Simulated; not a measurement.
CuScO2 built on the 3R delafossite prototype, relaxed with r2SCAN in a PAW code. It is trigonal, R-3m (No. 166); conventional cell a = 3.216 Å, c = 17.031 Å, 12.71 Å³ an atom. Cu has 2 O at 1.82 Å; Sc has 6 O at 2.12 Å; O has 1 Cu at 1.82 Å and 3 Sc at 2.12 Å.

The axes x, y and z are those of this cell:
```
CELL_PARAMETERS angstrom
1.60793 0.92834 5.67687
-1.60793 0.92834 5.67687
0.00000 -1.85668 5.67687
ATOMIC_POSITIONS crystal
Cu 0.00000 0.00000 0.00000
Sc 0.50000 0.50000 0.50000
O 0.10696 0.10696 0.10696
O 0.89304 0.89304 0.89304
```

Unstrained: With PBE the gap is 2.226 eV and direct, at L. The r2SCAN gap is direct at L: 2.466 eV. HSE06 gives an indirect gap of 3.597 eV, from k = (1/6, -1/2, -1/6) to L; the least direct gap is 3.652 eV at L. Meshes: PBE 10×10×10, r2SCAN 10×10×10, HSE06 6×6×6. Strains are changes of length per length. After each strain the atoms were relaxed again with r2SCAN in this cell and within any symmetry left, so distortions that break it or need a larger cell weren't tested; points keep the names that they have in the unstrained zone. No spin polarisation. The prototype was imposed, so other structures may be more stable.

Question: For epitaxial -4.0 % in the xy plane, how far does the free direction move, and what happens to the gap?

Answer: The normal strain at zero normal stress is +2.16 %, 0.54 of the in-plane strain with the sign turned. PBE: the gap goes from 2.226 to 2.062 eV (-0.164 eV). r2SCAN: the gap goes from 2.466 to 2.309 eV (-0.157 eV).

Question: Apply isotropic -5.0 % on every length. How far does the gap move, against the unstrained cell?

Answer: PBE: the gap goes from 2.226 to 2.149 eV (-0.077 eV). r2SCAN: the gap goes from 2.466 to 2.391 eV (-0.075 eV). The r2SCAN energy rises by 165.8 meV an atom.

Question: Estimate what uniaxial +2.5 % along z, other directions held does to the gap.

Answer: PBE: the gap goes from 2.226 to 2.202 eV (-0.024 eV). r2SCAN: the gap goes from 2.466 to 2.445 eV (-0.021 eV). The r2SCAN energy rises by 9.4 meV an atom.

Question: Estimate what isotropic -1.0 % on every length does to the gap.

Answer: PBE: the gap goes from 2.226 to 2.217 eV (-0.009 eV). r2SCAN: the gap goes from 2.466 to 2.457 eV (-0.009 eV). The r2SCAN energy rises by 5.8 meV an atom.

Coordinates of k points refer to the reciprocal vectors of the primitive cell of the runs.

Wall times with 4 atoms in the input: PBE single point (5 runs), 2.3 to 3.1 s each; r2SCAN single point (5 runs), 5.8 to 7.4 s each; HSE06 single point, 1.9 min. They ran on 4 threads of Arm Neoverse V1. Launch command: `dft run input.yaml --threads 4 --pin off --max-ram 4608MiB --backend cpu --events-out ev --progress --plain --runs-dir out`. The times give a sense of scale, and aren't a controlled comparison. The hosts were shared, so the times are rough. The program was a development build.
